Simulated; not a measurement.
**SnS2 (P-3m1): how far a G0W0 gap depends on its settings**

Aim: test how the G0W0 gap of SnS2 (CdI2 type) moves with the number of bands, the screening cutoff and the other choices.

Code: the unnamed code. G0W0, plane waves. Calculated at 0 K for a non-magnetic cell.

1 further run of the same task is left out (it didn't finish).

**1. The system as given**

The cell was relaxed beforehand with r2SCAN+rVV10.

The symmetry is P-3m1 (No. 164, trigonal); conventional cell a = 3.661 Å, c = 5.962 Å, 23.06 Å³ an atom. Around Sn lie 6 S at 2.57 Å; around S lie 3 Sn at 2.57 Å.

Coordinates:

```xyz
3
Lattice="3.6608 0.0000 0.0000 -1.8304 3.1703 0.0000 0.0000 0.0000 5.9618" Properties=species:S:1:pos:R:3 pbc="T T T"
Sn    0.0000    0.0000    0.0000
S     0.0000    2.1135    1.4642
S     1.8304    1.0568    4.4976
```

**2. From PBE, 2 empty bands, 80 eV**

input.yaml

```yaml
crystal:
  lattice:
    - [3.66075481, 0.0, 0.0]
    - [-1.830377405, 3.1703066624, 0.0]
    - [0.0, 0.0, 5.9617808746]
  atoms:
    - { symbol: Sn, position: [0.0, 0.0, 0.0] }
    - { symbol: S, position: [0.3333333333, 0.6666666667, 0.2455905346] }
    - { symbol: S, position: [0.6666666667, 0.3333333333, 0.7544094654] }
kpoints:
  mp_grid: { grid: [6, 6, 2] }
hamiltonian:
  xc: pbe
scf:
  occupations: { method: fixed }
gw:
  n_empty_bands: 2
  ecut_chi: 80
  qp_bands: [v1, c1]
  qp_kpoints: band_edges
  screening: { model: contour_deformation }
```

On the command line:

```bash
> dft run input.yaml --threads 4 --pin off --max-ram 3686MiB --backend cpu --events-out ev --progress --plain --runs-dir out
```

What it wrote, shortened:

```text
Warning: RAYON_NUM_THREADS=4 ignored (pool sized by the plan → 4); use --threads N
[...]
Pseudopotentials: kind: paw
Pseudopotential: Sn, paw, valence charge 14, recommended cutoff 420 eV (normal), Sn.paw
Pseudopotential: S, paw, valence charge 6, recommended cutoff 420 eV (normal), S.paw
Functional definition: PBE
[...]
Crystal: 3 atoms, lattice volume = 69.191 Å³
Basis set: ecut = 420 eV, 1327 PW (Γ)
Bands: 17, of which v1, the nominal top of the filled ones, is band 13 counted from 1 (12 counted from 0)
Symmetry: 12 space group operations
Space group: P-3m1 (ITA 164), of the structure as read, at distance tolerance 4.1e-5 Å
k-points: 14 of 72
[...]
SCF iter   1: F=—  HF=-7829.429764 eV  |F-HF|=—  |Δ(HF+E_count)|=         —  Δρ=1.08e-3  dr2=4.27e-4  ethr=1.77e-3  ⟨swp⟩=5.0  Hψ=1121  notcnv=0  defer=24
[...]
SCF iter   6: F=-7829.429316 eV  HF=-7829.429316 eV  |F-HF|=4.08e-8  |Δ(HF+E_count)|=   3.45e-8  Δρ=9.61e-6  dr2=5.87e-8  ethr=3.85e-10  ⟨swp⟩=6.0  Hψ=1078  notcnv=0
[...]
NSCF: frozen V_eff on 14 k-points
G₀W₀ screening: q 1/14
G₀W₀ screening: q 2/14 (q-point 11)
G₀W₀ screening: q 3/14 (q-point 12)
G₀W₀ screening: q 4/14 (q-point 3)
G₀W₀ screening: q 5/14 (q-point 4)
G₀W₀ screening: q 6/14 (q-point 5)
G₀W₀ screening: q 7/14 (q-point 6)
G₀W₀ screening: q 8/14 (q-point 9)
G₀W₀ screening: q 9/14 (q-point 10)
G₀W₀ screening: q 10/14 (q-point 7)
G₀W₀ screening: q 11/14 (q-point 8)
G₀W₀ screening: q 12/14 (q-point 13)
[...]
     3    13      5.9962   -18.2057     2.9036   -15.7955  0.7256     6.4824     6.4896  root
     3    14      9.0824   -11.4652    -1.9532   -15.6319  0.7721    11.4807    11.2959  root ?
     4    13      6.0394   -18.3412     2.8987   -15.9071  0.7262     6.4977     6.5040  root
     4    14      8.3614   -10.7995    -1.8415   -14.7055  0.7797    10.5791    10.4260  root ?
     5    13      5.7804   -18.0984     2.9875   -15.5417  0.7177     6.2052     6.2113  root
     5    14      8.1741   -10.8802    -1.7941   -14.7044  0.7790    10.3388    10.2043  root ?
     6    13      5.9594   -18.3479     2.9212   -15.8616  0.7233     6.3885     6.3942  root
     6    14      7.9421   -11.0389    -1.7106   -14.6597  0.7810    10.0326     9.8524  root ?
     7    13      5.6648   -18.0784     3.0301   -15.4530  0.7135     6.0638     6.0695  root
     7    14      7.7556   -10.9639    -1.7405   -14.6027  0.7776     9.8152     9.6539  root ?
     8    13      6.1234   -18.3127     3.1081   -15.5739  0.7208     6.4882     6.4926  root
     8    14      9.0389   -11.5382    -2.0451   -15.7604  0.7616    11.4048    11.2160  root ?
    11    13      5.8292   -18.1975     3.1595   -15.3528  0.7132     6.1404     6.1439  root
    11    14      8.7088   -11.4209    -2.0253   -15.5073  0.7636    10.9497    10.7699  root ?
    12    13      4.9715   -17.4187     3.3967   -14.2466  0.6704     5.1928     5.1961  root
    12    14      8.3881   -10.5075    -1.8537   -14.3900  0.7757    10.5591    10.4168  root ?
    13    13      5.8987   -18.2854     3.1255   -15.5219  0.7150     6.2562     6.2607  root
    13    14      9.2853   -11.7589    -2.2780   -16.2479  0.7431    11.6428    11.4963  root ?
```

Wall time 6.1 s (4 threads of an Arm CPU, shared host); peak memory 0.32 GiB.

The run ends with 3.05 eV on its mesh, which is not to be quoted. So few empty bands can't build the screening or the self-energy.

**3. From HSE06, 120 empty bands, 150 eV**

Changes to input.yaml since step 2:

```diff
@@ -12,3 +12,3 @@
 hamiltonian:
-  xc: pbe
+  xc: hse06
 scf:
@@ -16,4 +16,4 @@
 gw:
-  n_empty_bands: 2
-  ecut_chi: 80
+  n_empty_bands: 120
+  ecut_chi: 150
   qp_bands: [v1, c1]
```

On the command line:

```bash
> dft run input.yaml --threads 4 --pin off --max-ram 3686MiB --backend cpu --events-out ev --progress --plain --runs-dir out
```

What it wrote:

```text
Warning: RAYON_NUM_THREADS=4 ignored (pool sized by the plan → 4); use --threads N
Engine: dft, aarch64-unknown-linux-gnu
[... 3 set-up lines as earlier in the session ...]
Functional definition: HSE06
  parameter a = 0.25
  parameter omega = 0.11/bohr
  exchange = pbe_x - a*pbe_x_sr(omega) + a*exact_x_sr(omega)
  correlation = pbe_c
davidson cushion auto → on  (no smearing: the cushion is to keep the highest requested band from converging to the state above it; pin scf.eigensolver.cushion to override)
Crystal: 3 atoms, lattice volume = 69.191 Å³
Basis set: ecut = 420 eV, 1327 PW (Γ)
Bands: 17, of which v1, the nominal top of the filled ones, is band 13 counted from 1 (12 counted from 0)
[... 2 set-up lines as earlier in the session ...]
k-points: 14 of 72
Non-local potential: Sn, projectors of the file, l = 0: 2, l = 1: 2, l = 2: 2, l = 3: 2
Non-local potential: S, projectors of the file, l = 0: 2, l = 1: 2, l = 2: 2
PAW form: soft (Blöchl's): semilocal exchange-correlation on the pseudo side does not see the compensation charge
PAW frozen core: Sn, regenerated for the run's functional, and the local potential with it (the file was generated under x = pbe(κ = 0.804, μ = 0.2195149727645171), c = pbe(β = 0.06672455060314922))
PAW frozen core: S, regenerated for the run's functional, and the local potential with it (the file was generated under x = pbe(κ = 0.804, μ = 0.2195149727645171), c = pbe(β = 0.06672455060314922))
PAW one-centre angular grid: Sn, 590 points (default); XC on 64 Gauss nodes
PAW one-centre angular grid: S, 110 points (default); XC on 64 Gauss nodes
Initial density: superposition of atomic densities (neutral atoms: chi_scale 0, normalization atom), corrected by the library's trained network
Initial wavefunctions: pseudopotential atomic-orbital guess
Functional: x = pbe(κ = 0.804, μ = 0.2195149727645171), c = pbe(β = 0.06672455060314922), warm-up for x = pbe(κ = 0.804, μ = 0.2195149727645171) + 0.25 (exact − pbe) at short range (hse, ω = 0.20786987370883472 Å⁻¹), c = pbe(β = 0.06672455060314922); HSE06 as pw.x's `hse` composes it (authors' and Libxc's form: `xc: wpbeh`)
SCF iter   1: F=—  HF=-7829.426868 eV  |F-HF|=—  |Δ(HF+E_count)|=         —  Δρ=1.32e-3  dr2=1.12e-3  ethr=1.77e-3  ⟨swp⟩=7.9  Hψ=1128  notcnv=0
preconditioner: auto → none  [insulator: Δε(μ)=1.518 eV  Ē_g=16.070 eV  n_scr=22 (ndim 8)  ℏωp=22.8 eV  f_vac=0.027]
SCF iter   2: F=—  HF=-7829.427428 eV  |F-HF|=—  |Δ(HF+E_count)|=   5.59e-4  Δρ=6.10e-4  dr2=2.72e-4  ethr=4.29e-6  ⟨swp⟩=5.9  Hψ=953  notcnv=0  defer=2
SCF iter   3: F=-7829.427531 eV  HF=-7829.427503 eV  |F-HF|=2.83e-5  |Δ(HF+E_count)|=   7.49e-5  Δρ=3.70e-4  dr2=7.60e-5  ethr=1.04e-6  ⟨swp⟩=4.1  Hψ=688  notcnv=0
SCF 1 stopped early in 3 iterations: F = -7829.427531 eV  dr2 = 7.60e-5
Initial density: handed on by an earlier stage of this run
Initial wavefunctions: those handed on with the density
Functional: x = pbe(κ = 0.804, μ = 0.2195149727645171) + 0.25 (exact − pbe) at short range (hse, ω = 0.20786987370883472 Å⁻¹), c = pbe(β = 0.06672455060314922); HSE06 as pw.x's `hse` composes it (authors' and Libxc's form: `xc: wpbeh`)
Exchange kernel: α = 0.2500, screened, ω = 0.2079 Å⁻¹, Wigner–Seitz truncation, v(0) = 1022.0156 eV·Å³, q-mesh 6×6×2, nearest image of the exchange supercell L = 11.92 Å, pair-density grid 15×15×25, without the augmentation charges, whose exchange is taken in its separable form by FFT convolution over the k-point mesh (sized by the pseudopotential files, 24×24×40 at the most), smooth part of the exact exchange by density-matrix convolution
Frozen-core exchange: fock
SCF iter   1: F=—  HF=-7834.664801 eV  |F-HF|=—  |Δ(HF+E_count)|=         —  Δρ=6.14e-3  dr2=1.80e-2  ethr=2.92e-6  ⟨swp⟩=7.5  Hψ=1270  notcnv=0
preconditioner: auto → none  [insulator: Δε(μ)=2.396 eV  Ē_g=18.120 eV  n_scr=22 (ndim 8)  ℏωp=22.8 eV  f_vac=0.027]
SCF iter   2: F=—  HF=-7834.660378 eV  |F-HF|=—  |Δ(HF+E_count)|=   4.42e-3  Δρ=2.70e-3  dr2=4.32e-3  ethr=2.92e-6  ⟨swp⟩=4.9  Hψ=914  notcnv=0
SCF iter   3: F=—  HF=-7834.669131 eV  |F-HF|=—  |Δ(HF+E_count)|=   8.75e-3  Δρ=1.70e-3  dr2=2.37e-3  ethr=2.92e-6  ⟨swp⟩=5.0  Hψ=875  notcnv=0
iter 4 solved again at ethr=3.97e-8 eV; its pass at ethr=2.92e-6 eV (dr2=1.03e-5 eV) is discarded
SCF iter   4: F=—  HF=-7834.668481 eV  |F-HF|=—  |Δ(HF+E_count)|=   6.50e-4  Δρ=1.54e-4  dr2=4.29e-5  ethr=3.97e-8  ⟨swp⟩=3.6  Hψ=1365  notcnv=0
SCF iter   5: F=—  HF=-7834.668675 eV  |F-HF|=—  |Δ(HF+E_count)|=   1.94e-4  Δρ=1.75e-4  dr2=3.96e-5  ethr=3.97e-8  ⟨swp⟩=5.1  Hψ=885  notcnv=0
SCF iter   6: F=-7834.668663 eV  HF=-7834.668665 eV  |F-HF|=2.05e-6  |Δ(HF+E_count)|=   1.04e-5  Δρ=3.35e-5  dr2=4.06e-6  ethr=3.97e-8  ⟨swp⟩=4.4  Hψ=780  notcnv=0
SCF 2 stopped early in 6 iterations: F = -7834.668663 eV  dr2 = 4.06e-6
hybrid outer 1: dexx = +1.036e-2 eV, tail = 4.69e-5 eV
Exchange kernel: α = 0.2500, screened, ω = 0.2079 Å⁻¹, Wigner–Seitz truncation, v(0) = 1022.0156 eV·Å³, q-mesh 6×6×2, nearest image of the exchange supercell L = 11.92 Å, pair-density grid 15×15×25, without the augmentation charges, whose exchange is taken in its separable form by FFT convolution over the k-point mesh (sized by the pseudopotential files, 24×24×40 at the most), smooth part of the exact exchange by density-matrix convolution
Frozen-core exchange: fock
SCF iter   1: F=—  HF=-7834.668475 eV  |F-HF|=—  |Δ(HF+E_count)|=         —  Δρ=1.91e-5  dr2=2.78e-7  ethr=9.02e-7  ⟨swp⟩=3.4  Hψ=565  notcnv=0
preconditioner: auto → none  [insulator: Δε(μ)=2.418 eV  Ē_g=18.162 eV  n_scr=22 (ndim 8)  ℏωp=22.8 eV  f_vac=0.027]
SCF iter   2: F=—  HF=-7834.668475 eV  |F-HF|=—  |Δ(HF+E_count)|=   4.70e-7  Δρ=1.24e-5  dr2=1.07e-7  ethr=8.93e-10  ⟨swp⟩=5.4  Hψ=1036  notcnv=0  defer=9
iter 3 solved again at ethr=1.60e-11 eV; its pass at ethr=2.35e-10 eV (dr2=4.15e-9 eV) is discarded
SCF iter   3: F=-7834.668475 eV  HF=-7834.668475 eV  |F-HF|=2.48e-10  |Δ(HF+E_count)|=   1.09e-8  Δρ=4.45e-6  dr2=5.83e-8  ethr=1.60e-11  ⟨swp⟩=3.2  Hψ=1203  notcnv=0
SCF 3 converged in 3 iterations: F = -7834.668475 eV  dr2 = 5.83e-8
hybrid outer 2: dexx = +3.086e-7 eV, tail = 1.24e-7 eV, Δε = 2.24e-3 eV (about 2.15e-4 eV left of the loop's levels)
NSCF: frozen V_eff on 14 k-points
Exchange-term sweep: 0 of 14 (spin, k) points
Exchange-term sweep: 1 of 14 (spin, k) points
Exchange-term sweep: 2 of 14 (spin, k) points
Exchange-term sweep: 3 of 14 (spin, k) points
Exchange-term sweep: 4 of 14 (spin, k) points
Exchange-term sweep: 5 of 14 (spin, k) points
Exchange-term sweep: 6 of 14 (spin, k) points
Exchange-term sweep: 7 of 14 (spin, k) points
Exchange-term sweep: 8 of 14 (spin, k) points
Exchange-term sweep: 9 of 14 (spin, k) points
Exchange-term sweep: 10 of 14 (spin, k) points
Exchange-term sweep: 11 of 14 (spin, k) points
Exchange-term sweep: 12 of 14 (spin, k) points
Exchange-term sweep: 13 of 14 (spin, k) points
Exchange-term sweep: 14 of 14 (spin, k) points
G₀W₀ screening: q 1/14
G₀W₀ screening: q 2/14 (q-point 11)
G₀W₀ screening: q 3/14 (q-point 12)
G₀W₀ screening: q 4/14 (q-point 3)
G₀W₀ screening: q 5/14 (q-point 4)
G₀W₀ screening: q 6/14 (q-point 5)
G₀W₀ screening: q 7/14 (q-point 6)
G₀W₀ screening: q 8/14 (q-point 9)
G₀W₀ screening: q 9/14 (q-point 10)
G₀W₀ screening: q 10/14 (q-point 7)
G₀W₀ screening: q 11/14 (q-point 8)
G₀W₀ screening: q 12/14 (q-point 13)
G₀W₀ screening: q 13/14 (q-point 14)
G₀W₀ screening: q 14/14 (q-point 2)
G₀W₀ self-energy: k 1/12
G₀W₀ self-energy: k 2/12
G₀W₀ self-energy: k 3/12
G₀W₀ self-energy: k 4/12
G₀W₀ self-energy: k 5/12
G₀W₀ self-energy: k 6/12
G₀W₀ self-energy: k 7/12
G₀W₀ self-energy: k 8/12
G₀W₀ self-energy: k 9/12
G₀W₀ self-energy: k 10/12
G₀W₀ self-energy: k 11/12
G₀W₀ self-energy: k 12/12
hybrid SCF converged: 2 outer / 9 inner (+3 warm-up), last move |dexx| = 3.09e-7 eV, tail = 1.24e-7 eV
Stability not checked: this state was not tested for a lower state beside it, because the functional holds exact exchange (a hybrid, or Hartree-Fock), whose exchange loop this test does not read (fock_operator; see scf.lower_state_search)
Free energy (F): -7834.668475 eV
Frozen-core exchange: fock
Harris-Foulkes:  -7834.668475 eV  (|F-HF|=2.48e-10)
Internal energy: -7834.668475 eV  (E = F + TS)
E sigma→0 (E₀):  -7834.668475 eV
Fermi energy:    5.573743 eV
--- Per-component energies (eV) ---
  E_band       = -167.848504
  E_kinetic    = 399.437062
  E_local      = -1631.224588  (includes V_loc(G=0)·N_el)
  E_nonlocal   = 26.012021
  E_hartree    = 862.690940
  E_xc         = -454.543704
  E_vxc        = -215.417003  (∫ρ·V_xc dr)
  E_exx        = -59.131128  (= α·E_x^exact, valence–valence)
  E_paw        = -5410.678690  (= ΣΔE_a)
  E_vpaw       = -353.775925  (= ΣTr[D̂ρ^β])
  E_aug_tail   = 0.000002  (compensation charges beyond the density's cutoff)
  E_ewald      = -1567.302568
  E_core_change = 0.072176  (= ΣΔE_core)
  E_smearing   = -0.000000  (= −TS)
  E_closure    = -0.000000  (closes the sum)
  Σ components = -7834.668475   (vs F -7834.668475, Δ=0.00e0)
--- Band table (eV; the first three rows and the last of 14) ---
  k-point 0: bands = ["-17.2505", "-17.2505", "-17.1807", "-17.1566", "-17.1566", "-9.4653", "-7.2902", "-0.3294", "4.9565", "4.9565", "5.3020", "5.3020", "5.5737", "8.5021", "10.2228"]
  k-point 1: bands = ["-17.2505", "-17.2505", "-17.1805", "-17.1566", "-17.1566", "-9.3033", "-7.6343", "0.7739", "3.6657", "4.8768", "4.8768", "5.4230", "5.4230", "9.6285", "10.2957"]
  k-point 2: bands = ["-17.2713", "-17.2389", "-17.1716", "-17.1615", "-17.1519", "-9.1340", "-7.0701", "-0.2673", "2.9888", "4.1476", "4.2274", "5.5383", "5.5403", "9.4723", "11.1012"]
  k-point 13: bands = ["-17.2828", "-17.2828", "-17.1513", "-17.1513", "-17.1291", "-6.8111", "-6.8111", "-1.9256", "1.2934", "1.2934", "1.8488", "5.2428", "5.2428", "9.6961", "12.1608"]
  guard bands above this table: 2 of the run's 17 bands. The solve was not asked for them (output.publish_guard_bands: true or output.eigenvalues: true publishes all)
--- G₀W₀: contour deformation, 6 samples at zero and on the imaginary axis and 1 off it, 72 q-points, 120 empty bands' worth ---
  eigenvalues of the whole cell's RPA ε∞ on this k-mesh (on a slab, of 1 + 4πα/V) = 4.1479, 6.3250, 6.3250; static W/v taken at q = 0 is 0.195177
  bands read: the sum over 133 bands ends inside a degenerate multiplet in 1 slot, whose members it reads at an even weight; the widest, k=13: bands 133 to 134 (counted from 1) at 1/2 each
  gw.qp_kpoints: band_edges: 12 of 14 stored k-points solved, in 1 pass; an edge of the gap read off the rows below is read off those points alone
    valence top: of the k-points left out ik 10 came nearest to being solved in a further pass, in band 13 (counted from 1, as in the quasiparticle table): it holds the edge there only if its correction is more favourable than any solved in that band by at least 0.635 eV; those differ by 0.065 eV
    conduction bottom: of the k-points left out ik 10 came nearest to being solved in a further pass, in band 14 (counted from 1, as in the quasiparticle table): it holds the edge there only if its correction is more favourable than any solved in that band by at least 0.735 eV; those differ by 0.135 eV
    ik  band        ε_KS         Σx   Σc(E_QP)       V_xc       Z   E_QP_lin       E_QP  E_QP is
     0    13      5.5737   -18.5723     2.1983   -16.2950  0.7672     5.4947     5.4948  root
     0    14      8.5021   -11.2580    -3.4196   -14.9619  0.8100     8.7870     8.7864  root
     1    13      5.4230   -18.3795     1.8169   -16.5251  0.7728     5.3856     5.3856  root
     1    14      9.6285   -11.8031    -3.6186   -15.7886  0.7984     9.9968     9.9954  root
     2    13      5.5403   -18.3573     1.8280   -16.4850  0.7732     5.4960     5.4960  root
     2    14      9.4723   -11.6544    -3.5844   -15.6181  0.7929     9.8532     9.8516  root
     3    13      5.4036   -18.2336     1.8655   -16.3188  0.7717     5.3543     5.3543  root
     3    14      9.4359   -11.0950    -3.5821   -15.0562  0.7957     9.8165     9.8150  root
     4    13      5.4437   -18.3538     1.8791   -16.4197  0.7719     5.3887     5.3887  root
     4    14      8.6369   -10.3773    -3.4111   -14.1414  0.8020     8.9910     8.9899  root
     5    13      5.1657   -18.1180     1.9604   -16.0930  0.7689     5.1011     5.1011  root
     5    14      8.4461   -10.4873    -3.3531   -14.1899  0.8019     8.7966     8.7956  root
     6    13      5.3527   -18.3550     1.9137   -16.3827  0.7710     5.2940     5.2941  root
     6    14      8.1557   -10.5384    -3.2306   -14.1144  0.8039     8.5020     8.5011  root
     7    13      5.0364   -18.0936     2.0067   -16.0175  0.7674     4.9670     4.9671  root
     7    14      7.9923   -10.5228    -3.2374   -14.1020  0.8029     8.3350     8.3341  root
     8    13      5.4782   -18.3535     2.0973   -16.1735  0.7686     5.3954     5.3955  root
     8    14      9.3981   -11.1740    -3.5969   -15.1687  0.7901     9.7977     9.7958  root
    11    13      5.1600   -18.2307     2.1662   -15.9735  0.7665     5.0688     5.0690  root
    11    14      9.0366   -11.0526    -3.5027   -14.9400  0.7924     9.4229     9.4213  root
    12    13      4.2426   -17.4798     2.3954   -14.9823  0.7531     4.1403     4.1406  root
    12    14      8.6854   -10.1167    -3.3752   -13.8253  0.7984     9.0198     9.0188  root
    13    13      5.2428   -18.3156     2.1191   -16.1184  0.7666     5.1645     5.1646  root
    13    14      9.6961   -11.4647    -3.7643   -15.6479  0.7803    10.1177    10.1150  root
```

It took 1.8 min on 4 threads of an Arm CPU, shared host; peak memory 1.1 GiB.

On its 6×6×2 mesh the gap goes from 2.42 eV (HSE06) to 2.84 eV, a shift of +0.42 eV, with 120 empty bands and a screening cutoff of 150 eV. The renormalisation factors Z of the two edge bands lie between 0.75 and 0.81.

(Continued in part 2 of 2.)
